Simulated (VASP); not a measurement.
# MgSe in VASP: work function with PBE

Aim: the work function of MgSe with PBE.

Program: VASP 6.6.1. These are calculated values, not measurements. Logs are shortened: lines on timing, memory, paths and dates and some standing lists are left out, and cuts for length are marked.

## (1) Starting point

The cell holds a slab with vacuum, 12 atoms: a = 3.892 Å, b = 3.892 Å, c = 27.761 Å, α = 90.00°, β = 90.00°, γ = 90.00°.

The cell was built by a generator and needn't be a form met in nature.

## (2) Work function, PBE

INCAR

```
SYSTEM = MgSe
PREC = Accurate
ENCUT = 520
EDIFF = 1E-7
ISMEAR = 0
SIGMA = 0.03
LREAL = .FALSE.
LASPH = .TRUE.
NELM = 60
ALGO = Normal
ISIF = 2
LWAVE = .FALSE.
LCHARG = .TRUE.
LDIPOL = .TRUE.
IDIPOL = 3
DIPOL = 0.5 0.5 0.500
GGA = PE
LVHAR = .TRUE.
LVACPOTAV = .TRUE.
KPAR = 4
```

KPOINTS

```
regular mesh
0
G
  7 7 1
  0 0 0
```

POSCAR

```
MgSe
1.0
    3.8921703300      0.0000000000      0.0000000000
    0.0000000000      3.8921703300      0.0000000000
    0.0000000000      0.0000000000     27.7609000000
Mg Se
6 6
Direct
    0.0000000000      0.0000000000      0.2521532100
    0.5000000000      0.5000000000      0.3512919200
    0.0000000000      0.0000000000      0.4504306400
    0.5000000000      0.5000000000      0.5495693600
    0.0000000000      0.0000000000      0.6487080800
    0.5000000000      0.5000000000      0.7478467900
    0.5000000000      0.5000000000      0.2521532100
    0.0000000000      0.0000000000      0.3512919200
    0.5000000000      0.5000000000      0.4504306400
    0.0000000000      0.0000000000      0.5495693600
    0.5000000000      0.5000000000      0.6487080800
    1.0000000000      1.0000000000      0.7478467900
```

Potentials or basis: VASP PAW PBE potentials, release 64 (Mg, Se).

Run with:

```console
> cat potpaw_PBE.64/Mg/POTCAR potpaw_PBE.64/Se/POTCAR > POTCAR
> mpirun -np 4 vasp_std > vasp.out
```

OUTCAR:

```text
SYSTEM = MgSe
   PREC = Accurate
   ENCUT = 520
   EDIFF = 1E-7
   ISMEAR = 0
   LREAL = .FALSE.
   LASPH = .TRUE.
   NELM = 60
   ISIF = 2
   GGA = PE

 ion  position               nearest neighbor table
   1  0.000  0.000  0.252-   8 2.75   7 2.75   7 2.75   7 2.75   7 2.75
   2  0.500  0.500  0.351-   7 2.75   8 2.75   8 2.75   8 2.75   8 2.75   9 2.75
   3  0.000  0.000  0.450-   9 2.75   9 2.75   9 2.75   9 2.75  10 2.75   8 2.75
   4  0.500  0.500  0.550-  10 2.75  10 2.75  10 2.75  10 2.75  11 2.75   9 2.75
   5  0.000  0.000  0.649-  12 2.75  11 2.75  11 2.75  11 2.75  11 2.75  10 2.75
   6  0.500  0.500  0.748-  11 2.75  12 2.75  12 2.75  12 2.75  12 2.75
   7  0.500  0.500  0.252-   2 2.75   1 2.75   1 2.75   1 2.75   1 2.75
   8  0.000  0.000  0.351-   1 2.75   2 2.75   2 2.75   2 2.75   2 2.75   3 2.75
   9  0.500  0.500  0.450-   3 2.75   3 2.75   3 2.75   3 2.75   4 2.75   2 2.75
  10  0.000  0.000  0.550-   4 2.75   4 2.75   4 2.75   4 2.75   5 2.75   3 2.75
  11  0.500  0.500  0.649-   6 2.75   5 2.75   5 2.75   5 2.75   5 2.75   4 2.75
  12  0.000  0.000  0.748-   5 2.75   6 2.75   6 2.75   6 2.75   6 2.75

  LATTYP: Found a simple tetragonal cell.
 ALAT       =     3.8921703300
 C/A-ratio  =     7.1324987465

  Lattice vectors:

 A1 = (   3.8921703300,   0.0000000000,   0.0000000000)
 A2 = (   0.0000000000,   3.8921703300,   0.0000000000)
 A3 = (   0.0000000000,   0.0000000000,  27.7609000000)

Analysis of symmetry for initial positions (statically):
=====================================================================
 Subroutine PRICEL returns:
 Original cell was already a primitive cell.

 Routine SETGRP: Setting up the symmetry group for a
 simple tetragonal supercell.

 Subroutine GETGRP returns: Found 16 space group operations
 (whereof  8 operations were pure point group operations)
 out of a pool of 16 trial point group operations.

The static configuration has the point symmetry C_4v.
 The point group associated with its full space group is D_4h.

Analysis of symmetry for dynamics (positions and initial velocities):
=====================================================================
 Subroutine PRICEL returns:
 Original cell was already a primitive cell.

 Routine SETGRP: Setting up the symmetry group for a
 simple tetragonal supercell.

 Subroutine GETGRP returns: Found 16 space group operations
 (whereof  8 operations were pure point group operations)
 out of a pool of 16 trial point group operations.

The dynamic configuration has the point symmetry C_4v.
 The point group associated with its full space group is D_4h.

 Subroutine INISYM returns: Found 16 space group operations
 (whereof  8 operations are pure point group operations),
 and found     1 'primitive' translations

----------------------------------------------------------------------------------------

                                     Primitive cell

  volume of cell :     420.5496

  direct lattice vectors                    reciprocal lattice vectors
     3.892170330  0.000000000  0.000000000     0.256926063  0.000000000  0.000000000
     0.000000000  3.892170330  0.000000000     0.000000000  0.256926063  0.000000000
     0.000000000  0.000000000 27.760900000     0.000000000  0.000000000  0.036021887

  length of vectors
     3.892170330  3.892170330 27.760900000     0.256926063  0.256926063  0.036021887

  position of ions in fractional coordinates (direct lattice)
     0.000000000  0.000000000  0.252153210
     0.500000000  0.500000000  0.351291920
     0.000000000  0.000000000  0.450430640
     0.500000000  0.500000000  0.549569360
     0.000000000  0.000000000  0.648708080
     0.500000000  0.500000000  0.747846790
     0.500000000  0.500000000  0.252153210
     0.000000000  0.000000000  0.351291920
     0.500000000  0.500000000  0.450430640
     0.000000000  0.000000000  0.549569360
     0.500000000  0.500000000  0.648708080
     0.000000000  0.000000000  0.747846790

  ion indices of the primitive-cell ions
   primitive index   ion index
                 1           1
                 2           2
                 3           3
                 4           4
                 5           5
                 6           6
                 7           7
                 8           8
                 9           9
                10          10
                11          11
                12          12

----------------------------------------------------------------------------------------

 KPOINTS: regular mesh

Automatic generation of k-mesh.
 Grid dimensions read from file:
 generate k-points for:    7    7    1

 Generating k-lattice:

  Cartesian coordinates                     Fractional coordinates (reciprocal lattice)
     0.036703723  0.000000000  0.000000000     0.142857143  0.000000000  0.000000000
     0.000000000  0.036703723  0.000000000     0.000000000  0.142857143  0.000000000
     0.000000000  0.000000000  0.036021887     0.000000000  0.000000000  1.000000000

  Length of vectors
     0.036703723  0.036703723  0.036021887

  Shift w.r.t. Gamma in fractional coordinates (k-lattice)
     0.000000000  0.000000000  0.000000000

 Subroutine IBZKPT returns following result:
 ===========================================

 Found     10 irreducible k-points:

 Following reciprocal coordinates:
            Coordinates               Weight
  0.000000  0.000000  0.000000      1.000000
  0.142857  0.000000  0.000000      4.000000
  0.285714  0.000000  0.000000      4.000000
  0.428571  0.000000  0.000000      4.000000
  0.142857  0.142857  0.000000      4.000000
  0.285714  0.142857  0.000000      8.000000
  0.428571  0.142857  0.000000      8.000000
  0.285714  0.285714  0.000000      4.000000
  0.428571  0.285714  0.000000      8.000000
  0.428571  0.428571  0.000000      4.000000
   k-points           NKPTS =     10   k-points in BZ     NKDIM =     10   number of bands    NBANDS=     31
   number of dos      NEDOS =    301   number of ions     NIONS =     12
   total plane-waves  NPLWV = 189000
   dimension x,y,z NGX =    30 NGY =   30 NGZ =  210
   dimension x,y,z NGXF=    60 NGYF=   60 NGZF=  420
   ions per type =               6   6
   NGX,Y,Z   is equivalent  to a cutoff of  12.81, 12.81, 12.58 a.u.
   NGXF,Y,Z  is equivalent  to a cutoff of  25.63, 25.63, 25.15 a.u.
 SYSTEM =  MgSe
   PREC   = accura    normal or accurate (medium, high low for compatibility)
   ISTART =      0    job   : 0-new  1-cont  2-samecut
   ICHARG =      2    charge: 1-file 2-atom 10-const
   ISPIN  =      1    spin polarized calculation?
   LNONCOLLINEAR =      F non collinear calculations
   LSORBIT =      F    spin-orbit coupling
   LASPH  =      T    aspherical Exc in radial PAW
   ENCUT  =  520.0 eV  38.22 Ry    6.18 a.u.   7.24  7.24 51.62*2*pi/ulx,y,z
   NELM   =     60;   NELMIN=  2; NELMDL= -5     # of ELM steps
   EDIFF  = 0.1E-06   stopping-criterion for ELM
   LREAL  =      F    real-space projection
   EDIFFG = 0.1E-05   stopping-criterion for IOM
   NSW    =      0    number of steps for IOM
   IBRION =     -1    ionic relax: 0-MD 1-quasi-New 2-CG
   NFREE  =      0    steps in history (QN), initial steepest desc. (CG)
   ISIF   =      2    stress and relaxation
   ISYM   =      2    0-nonsym 1-usesym 2-fastsym
   POTIM  = 0.5000    time-step for ionic-motion
   TEBEG  =    0.0;   TEEND  =   0.0 temperature during run
   PSTRESS=    0.0 pullay stress
   NELECT =      48.0000    total number of electrons
   NUPDOWN=      -1.0000    fix difference up-down
   EMIN   =  10.00;   EMAX   =-10.00  energy-range for DOS
   EFERMI =   0.00;   METHOD = LEGACY
   ISMEAR =     0;   SIGMA  =   0.03  broadening in eV -4-tet -1-fermi 0-gaus
   EFERMI_NEDOS =   21; number of points for ismear=-14 and -15
   IALGO  =     38    algorithm
   IMIX   =      4    mixing-type and parameters
     AMIX     =   0.40;   BMIX     =  1.00
     AMIX_MAG =   1.60;   BMIX_MAG =  1.00
  volume/ion in A,a.u.               =      35.05       236.50
  Fermi-wavevector in a.u.,A,eV,Ry     =   0.794114  1.500658  8.580065  0.630617
  Thomas-Fermi vector in A             =   1.900182
   LORBIT       =      0    0 simple, 1 ext, 2 COOP (PROOUT), +10 PAW based schemes
   GGA     = PE    functional components
   LHFCALC =     F    Hartree Fock is set to
   AEXX    =    0.0000 exact exchange contribution
   IVDW    =     0    specifies the selected vdW correction
   LEPSILON=     F    determine dielectric tensor
   LRPA    =     F    only Hartree local field effects (RPA)
 non-spin polarized calculation
 Gauss-broadening in eV      SIGMA  =   0.03
  energy-cutoff  :      520.00
  volume of cell :      420.55
 maximum number of plane-waves:     11364
 NGX is ok and might be reduce to    30
   NGX = 15   NGY = 15   NGZ =103

 dipolmoment           0.000000      0.000000      0.000000 electrons x Angstroem

 number of electron      48.0000006 magnetization

 dipolmoment           0.000000      0.000000     -0.000000 electrons x Angstroem

 Free energy of the ion-electron system (eV)
  ---------------------------------------------------
  ext. energy  EPLUGINS =         0.00000000
  ---------------------------------------------------
  free energy    TOTEN  =       -44.19059352 eV

  energy without entropy =      -44.19059352  energy(sigma->0) =      -44.19059352

 E-fermi :   0.0583     XC(G=0):  -6.0724

 val. band max:       -0.1286678327   @ k =   0.0000   0.0000   0.0000
 cond. band min:       1.7267701486   @ k =   0.4286   0.4286   0.0000
 fundamental gap:      1.8554379813
 Fermi energy:         0.0582553266

 k-point     1 :       0.0000    0.0000    0.0000
  band No.  band energies     occupation
      1     -12.7423      2.00000
      2     -12.5661      2.00000
      3     -12.3088      2.00000
      4     -12.0021      2.00000
      5     -11.7105      2.00000
      6     -11.5161      2.00000
[... 23 lines left out ...]
     30       3.6309      0.00000
     31       4.1656      0.00000

 k-point     2 :       0.1429    0.0000    0.0000
  band No.  band energies     occupation
      1     -12.6347      2.00000
      2     -12.4665      2.00000
      3     -12.2236      2.00000
      4     -11.9382      2.00000
      5     -11.6721      2.00000
      6     -11.4995      2.00000
[... 23 lines left out ...]
     30       3.9838      0.00000
     31       4.4180      0.00000

 k-point     3 :       0.2857    0.0000    0.0000
  band No.  band energies     occupation
      1     -12.3421      2.00000
      2     -12.2019      2.00000
      3     -12.0084      2.00000
      4     -11.7939      2.00000
      5     -11.6087      2.00000
      6     -11.5022      2.00000
[... 23 lines left out ...]
     30       4.3415      0.00000
     31       4.6501      0.00000

 k-point     4 :       0.4286    0.0000    0.0000
  band No.  band energies     occupation
      1     -11.9618      2.00000
      2     -11.8809      2.00000
      3     -11.7866      2.00000
      4     -11.7036      2.00000
      5     -11.6454      2.00000
      6     -11.6355      2.00000
[... 159 lines left out ...]
     30       4.4459      0.00000
     31       5.1183      0.00000

 k-point     9 :       0.4286    0.2857    0.0000
  band No.  band energies     occupation
      1     -11.7071      2.00000
      2     -11.6440      2.00000
      3     -11.5751      2.00000
      4     -11.5213      2.00000
      5     -11.4747      2.00000
      6     -11.4739      2.00000
[... 23 lines left out ...]
     30       4.0739      0.00000
     31       4.9264      0.00000

 k-point    10 :       0.4286    0.4286    0.0000
  band No.  band energies     occupation
      1     -11.5175      2.00000
      2     -11.4791      2.00000
      3     -11.4486      2.00000
      4     -11.4431      2.00000
      5     -11.3826      2.00000
      6     -11.3822      2.00000
[... 23 lines left out ...]
     30       3.7826      0.00000
     31       4.3879      0.00000

------------------------ aborting loop because EDIFF is reached ----------------------------------------

  FORCE on cell =-STRESS in cart. coord.  units (eV):
  Direction    XX          YY          ZZ          XY          YZ          ZX
  --------------------------------------------------------------------------------------
  -------------------------------------------------------------------------------------
  Total       -2.4711695     -2.4711695     -0.5519940      0.0000000     -0.0000000      0.0000000
  in kB       -9.4144706     -9.4144706     -2.1029441      0.0000000     -0.0000000      0.0000000
  external PRESSURE =      -6.9772951 kB  Pullay stress =       0.0000000 kB

 VOLUME and BASIS-vectors are now :
 -----------------------------------------------------------------------------
  energy-cutoff  :      520.00
  volume of cell :      420.55
      direct lattice vectors                 reciprocal lattice vectors
     3.892170330  0.000000000  0.000000000     0.256926063  0.000000000  0.000000000
     0.000000000  3.892170330  0.000000000     0.000000000  0.256926063  0.000000000
     0.000000000  0.000000000 27.760900000     0.000000000  0.000000000  0.036021887

 POSITION                                       TOTAL-FORCE (eV/Angst)
 -----------------------------------------------------------------------------------
      0.00000      0.00000      7.00000         0.000000     -0.000000      0.588705
      1.94609      1.94609      9.75218        -0.000000     -0.000000     -0.078109
      0.00000      0.00000     12.50436         0.000000      0.000000      0.004767
      1.94609      1.94609     15.25654         0.000000     -0.000000     -0.004767
      0.00000      0.00000     18.00872         0.000000     -0.000000      0.078109
      1.94609      1.94609     20.76090         0.000000     -0.000000     -0.588705
      1.94609      1.94609      7.00000         0.000000     -0.000000     -0.483768
      0.00000      0.00000      9.75218         0.000000     -0.000000     -0.034312
      1.94609      1.94609     12.50436         0.000000     -0.000000      0.006226
      0.00000      0.00000     15.25654         0.000000      0.000000     -0.006226
      1.94609      1.94609     18.00872         0.000000      0.000000      0.034312
      0.00000      0.00000     20.76090         0.000000     -0.000000      0.483768
 -----------------------------------------------------------------------------------
    total drift:                                0.000000      0.000000     -0.000000

  FREE ENERGIE OF THE ION-ELECTRON SYSTEM (eV)
  ---------------------------------------------------
  free  energy   TOTEN  =       -44.1905935189 eV

  energy  without entropy=      -44.1905935189  energy(sigma->0) =      -44.19059352

 vacuum level on the upper side and lower side of the slab         4.548         4.548
```

It took 58 s on 4 MPI ranks of Intel Xeon 6975P-C (Granite Rapids), shared host; peak memory 0.48 GiB.

What came out:

* Free energy: -44.1906 eV
* Largest force: 0.589 eV/Å
* Band gap on the k mesh: 1.86 eV, indirect (least direct gap 1.97 eV)
* Ionisation potential of the upper face: 4.68 eV

Forces in eV/Å, atoms in the order of the input:
```
Mg   0.000  0.000  0.589
Mg   0.000  0.000 -0.078
Mg   0.000  0.000  0.005
Mg   0.000  0.000 -0.005
Mg   0.000  0.000  0.078
Mg   0.000  0.000 -0.589
Se   0.000  0.000 -0.484
Se   0.000  0.000 -0.034
Se   0.000  0.000  0.006
Se   0.000  0.000 -0.006
Se   0.000  0.000  0.034
Se   0.000  0.000  0.484
```

Levels at points of the mesh, in eV from the valence-band top:
| k point | band 22 | band 23 | band 24 | band 25 | band 26 | band 27 |
| --- | --- | --- | --- | --- | --- | --- |
| (0.00, 0.00, 0.00) | -0.30 | 0.00 | 0.00 | 1.97 | 2.04 | 2.42 |
